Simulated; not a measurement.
An input:

```yaml
crystal:
  lattice:
    - [3.0921172897, 0.0, 0.0]
    - [-1.5460586448, 2.6778521244, 0.0]
    - [0.0, 0.0, 5.0155339717]
  atoms:
    - { symbol: Mg, position: [0.3333333333, 0.6666666667, 0.25] }
    - { symbol: Mg, position: [0.6666666667, 0.3333333333, 0.75] }
hamiltonian:
  xc: r2scan
  pseudopotentials:
    kind: paw
    paw:
      Mg: "pseudopotentials/Mg.paw"
basis:
  ecutwfc: 500
  fft_grid_basis: typed
kpoints:
  mp_grid: { grid: [19, 19, 10], shift: [0, 0, 0] }
magnetization:
  spin_polarized: false
scf:
  occupations: { method: fermi_dirac, width: 0.1 }
output:
  stress: true
```

Terminal output

```
Engine: dft, x86_64-unknown-linux-gnu
Pseudopotentials: kind: paw
Pseudopotential: Mg, paw, valence charge 10, recommended cutoff 500 eV (meta_gga) 
Functional definition: r2SCAN
  parameter k0 = 0.174
  parameter k1 = 0.065
  parameter a1 = 4.9479
  exchange = r2scan_x(k0 = k0, k1 = k1, a1 = a1)
  correlation = r2scan_c
Crystal: 2 atoms, lattice volume = 41.530 Å³
Basis set: ecut = 500 eV, 1087 PW (Γ), exchange–correlation on 96×96×160 points (64 copies of the dense FFT grid, shifted against one another)
Bands: 14, of which v1, the nominal top of the filled ones, is band 10 counted from 1 (9 counted from 0)
Symmetry: 24 space group operations
Space group: P63/mmc (ITA 194), of the structure as read, at distance tolerance 3.5e-5 Å
k-points: 240 of 3610
Non-local potential: Mg, projectors of the file, l = 0: 3, l = 1: 2, l = 2: 1
PAW form: soft (Blöchl's): semilocal exchange-correlation on the pseudo side does not see the compensation charge
PAW frozen core: Mg, regenerated for the run's functional (the file was generated under x = pbe(κ = 0.804, μ = 0.2195149727645171), c = pbe(β = 0.06672455060314922))
PAW one-centre angular grid: Mg, 302 points (default); XC on 224 Gauss nodes
Initial density: superposition of atomic densities (neutral atoms: chi_scale 0, normalization atom), corrected by the library's trained network
Initial wavefunctions: pseudopotential atomic-orbital guess
Functional: x = r2scan, c = r2scan; τ floored in thin density (d = 2e-4 eV/Å³)
SCF iter   1: F=—  HF=-3852.770857 eV  |F-HF|=—  |Δ(HF+E_count)|=         —  Δρ=7.63e-3  dr2=7.72e-3  dr2_τ=9.27e-4  ethr=1.77e-3  ⟨swp⟩=5.0  Hψ=18080  notcnv=0
SCF iter   2: F=—  HF=-3852.779890 eV  |F-HF|=—  |Δ(HF+E_count)|=   9.03e-3  Δρ=3.25e-3  dr2=1.97e-3  dr2_τ=5.76e-5  ethr=3.86e-5  ⟨swp⟩=2.0  Hψ=8640  notcnv=0
SCF iter   3: F=—  HF=-3852.780391 eV  |F-HF|=—  |Δ(HF+E_count)|=   5.01e-4  Δρ=6.63e-4  dr2=1.12e-4  dr2_τ=4.42e-6  ethr=9.86e-6  ⟨swp⟩=2.9  Hψ=5729  notcnv=0
SCF iter   4: F=—  HF=-3852.780455 eV  |F-HF|=—  |Δ(HF+E_count)|=   6.46e-5  Δρ=6.00e-5  dr2=1.07e-6  dr2_τ=3.10e-8  ethr=5.61e-7  ⟨swp⟩=1.4  Hψ=3467  notcnv=0
SCF iter   5: F=—  HF=-3852.780456 eV  |F-HF|=—  |Δ(HF+E_count)|=   5.98e-7  Δρ=3.92e-6  dr2=3.27e-9  dr2_τ=4.59e-10  ethr=5.35e-9  ⟨swp⟩=2.0  Hψ=3860  notcnv=0
SCF iter   6: F=-3852.780456 eV  HF=-3852.780456 eV  |F-HF|=4.55e-12  |Δ(HF+E_count)|=   6.36e-9  Δρ=3.74e-7  dr2=7.16e-11  dr2_τ=2.97e-12  ethr=1.64e-11  ⟨swp⟩=1.6  Hψ=10375  notcnv=0
SCF 1 converged in 6 iterations: F = -3852.780456 eV  dr2 = 7.16e-11
SCF converged after 6 iterations
Free energy (F): -3852.780456 eV
Harris-Foulkes:  -3852.780456 eV  (|F-HF|=4.55e-12)
Internal energy: -3852.755336 eV  (E = F + TS)
E sigma→0 (E₀):  -3852.767896 eV
Entropy (-TS):   -0.025120 eV (-12.560 meV/atom)
Fermi energy:    6.524205 eV
--- Per-component energies (eV) ---
  E_band       = -724.471704
  E_kinetic    = 150.017794
  E_local      = -3163.673921  (includes V_loc(G=0)·N_el)
  E_nonlocal   = 191.759718
  E_hartree    = 1127.859686
  E_xc         = -53.600276
  E_vxc        = -77.746487  (∫ρ·V_xc dr)
  E_paw        = -591.991725  (= ΣΔE_a)
  E_vpaw       = -85.566455  (= ΣTr[D̂ρ^β])
  E_aug_tail   = -0.000003  (compensation charges beyond the density's cutoff)
  E_vtau       = 5.018054  (kinetic-family band-sum trace: ∫τ·v_τ [+ j·A + Jᵃ·Aᵃ] dr)
  E_ewald      = -1513.074194
  E_core_change = -0.052416  (= ΣΔE_core)
  E_smearing   = -0.025120  (= −TS)
  E_closure    = -0.000000  (closes the sum)
  Σ components = -3852.780456   (vs F -3852.780456, Δ=0.00e0)
--- Stress (GPa, compression-positive) ---
        4.013177      -0.000000       0.000000
       -0.000000       4.013177       0.000000
        0.000000       0.000000       3.778886
  P = ⅓ Tr σ = 3.9351 GPa (39.351 kbar)
```

Timing: the r2SCAN equation of state behind this (2 atoms in its input) took 19 s (wall time) on one thread (processor not recorded). The program was a development build.
